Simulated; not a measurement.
Zincblende SrTe (r2SCAN geometry), in the program:

```xyz
2
Lattice="0.0000 3.7248 3.7248 3.7248 0.0000 3.7248 3.7248 3.7248 0.0000" Properties=species:S:1:pos:R:3 pbc="T T T"
Sr    0.0000    0.0000    0.0000
Te    1.8624    1.8624    1.8624
```

G0W0@PBE with 566 empty bands, a screening cutoff of 180 eV and a 4×4×4 mesh (PAW, contour deformation) gives 4.084 eV over the mesh points, from a PBE gap of 2.766 eV; it sums over 579 bands with 537 plane waves in the screening and a wave cutoff of 420 eV. G0W0 here is at a finite number of bands, screening cutoff and k mesh, not at the basis limit. The cell comes from a prototype generator: it can be a known phase or a hypothetical one. Spin polarisation is off.

Q: Estimate the gap with frequency model Godby-Needs pole.

A: 4.095 eV (+0.011 eV), from a Kohn-Sham gap of 2.766 eV.

Q: Estimate the gap with potentials of the kind norm-conserving.

A: 4.072 eV (-0.012 eV), from a Kohn-Sham gap of 2.763 eV.

Spin-orbit coupling is left out, which matters wherever the heavy atoms make up the band edges.

Cost: 3 timed runs behind this (inputs of 2 atoms) took 14 to 97 s of wall time each, on one NVIDIA H100 GPU, with one thread of AMD EPYC 7R13 (Zen 3). The hosts were shared, and the program was a development build.
